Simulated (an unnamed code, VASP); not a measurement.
## One calculation of SnS, two programs

```
CELL_PARAMETERS angstrom
2.25434 -2.72222 0.00000
2.25434 2.72222 0.00000
0.00000 0.00000 3.56492
ATOMIC_POSITIONS crystal
Sn 0.00000 0.00000 0.00000
S 0.50000 0.50000 0.50000
```

Change from the starting cell: volume scaled by 0.96.

Alike in both runs: task single point; functional PBE; k mesh 8 × 8 × 7; occupations fermi-dirac, width 0.05 eV; no spin polarisation.

|  | VASP | unnamed code |
| --- | --- | --- |
| version | VASP 6.6.1 | unnamed code |
| potentials or method | VASP PAW PBE potentials, release 64 (Sn_d, S) | unnamed-code PAW |
| plane-wave cutoff (eV) | 520 | 420 |
| valence electrons in the cell | 20 | 20 |

```csv
,VASP,unnamed code,unnamed code less VASP
gap on the k mesh at the Fermi level (eV),none,none,-
pressure (GPa),2.7,2.7,+0.06
largest component of the traceless stress (GPa),0.98,0.98,-0.003
```

A gap of «none» marks a metal or a gap that the smearing closes.

How long it took:

|  | VASP | unnamed code |
| --- | --- | --- |
| wall time | not given | 1.7 s |
| run on | 1 core | 1 thread |
| processor | Intel Xeon Platinum 8488C (Sapphire Rapids) | Intel Xeon at 2.3 GHz |
| launch command | `mpirun -np 1 vasp_std > vasp.out` | `dft run input.yaml --threads 1 --pin off --max-ram 3584MiB --backend cpu --events-out ev --progress --plain --runs-dir out` |

Each run was timed once on a host shared with other jobs, which can slow it. A run may also have computed things that aren't shown. The unnamed code was a development build. These times show the scale of the cost.
